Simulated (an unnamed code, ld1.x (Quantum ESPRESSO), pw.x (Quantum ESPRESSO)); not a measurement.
# Equation-of-state test of one PAW potential (B (Z = 5))

| Property | Result |
| --- | --- |
| Element | boron (B) |
| Generator | ld1.x (Quantum ESPRESSO) 7.5 |
| Type | PAW |
| Functional | PBEsol |
| Relativity | scalar-relativistic |
| Frozen core | [He] |
| Valence charge | 3 |
| Reference configuration | 2s2 2p0.75 (charge +0.25) |
| Partial waves | 2s (bound): rcut 1.40, rcutus 1.50 bohr; 2s channel at 0.85 Ry: rcut 1.40, rcutus 1.50 bohr; 2p (bound): rcut 3.25, rcutus 4.10 bohr; 2p channel at -0.1 Ry: rcut 3.25, rcutus 4.10 bohr; 3d channel at 0.2 Ry: rcut 3.00, rcutus 3.30 bohr; 3d channel at 0.75 Ry: rcut 3.00, rcutus 3.30 bohr |
| Local potential | all-electron potential smoothed inside 4.05 bohr (lloc = -1) |
| Core correction | a·sin(br)/r model core, default radius (core density twice the valence density) |
| Augmentation charge | BESSEL, radius 1.30 bohr |

Atomic tests: cutoffs needed: 6 Ry and 12 Ry (the cutoffs (Ry, on a coarse ladder) from which the occupation-weighted sum of valence levels, in a spherical-Bessel basis at the reference potential, stays within 10 and 1 mRy of its value at 400 Ry); ghost test: no extra level below or beside the all-electron valence levels (s, p, d, f tested) (spherical-Bessel basis up to 400 Ry, 20 bohr box); configuration tests: 1 of 7 tests not solved or not reliable.

Crystal test: fcc B in pw.x 7.5, no spin, 18³ k-points, Fermi–Dirac smearing 0.01 Ry, cutoffs 40/320 Ry. The lattice is a test structure that the element need not adopt, and mesh and smearing are coarse.

pw.x input:

```
&control
  calculation='scf', prefix='x', pseudo_dir='./', outdir='./tmp', tstress=.true., disk_io='none'
/
&system
  ibrav=0, nat=1, ntyp=1, ecutwfc=40, ecutrho=320, nbnd=8,
  occupations='smearing', smearing='fd', degauss=0.01
/
&electrons
  conv_thr=1e-09, mixing_beta=0.4, electron_maxstep=70
/
ATOMIC_SPECIES
B 1.0 B.UPF
CELL_PARAMETERS angstrom
  0.00000000 1.42898750 1.42898750
  1.42898750 0.00000000 1.42898750
  1.42898750 1.42898750 0.00000000
ATOMIC_POSITIONS crystal
B 0.0000 0.0000 0.0000
K_POINTS automatic
18 18 18 0 0 0
```

```bash
pw.x < B.scf.in > B.scf.out
```

How does the run end?

Failed (cdiaghg: S matrix not positive definite). The largest radius (4.10 bohr) exceeds half the bond length (1.91 bohr), so the spheres overlap, which is one possible source of error among others. Atomic configuration tests: 1 of 7 tests not solved or not reliable. The log shows:

```
Message from routine setup:
     using ibrav=0 with symmetry is DISCOURAGED, use correct ibrav instead
     lattice parameter (alat)  =       3.8189  a.u.
     unit-cell volume          =      39.3833 (a.u.)^3
     number of electrons       =         3.00
     number of Kohn-Sham states=            8
     kinetic-energy cutoff     =      40.0000  Ry
     charge density cutoff     =     320.0000  Ry
     scf convergence threshold =      1.0E-09
     Exchange-correlation= SLA  PW   PSX  PSC
     number of k points=   195  Fermi-Dirac smearing, width (Ry)=  0.0100
     iteration #  1     ecut=    40.00 Ry     beta= 0.40
     Error in routine cdiaghg (32):
     S matrix not positive definite
```
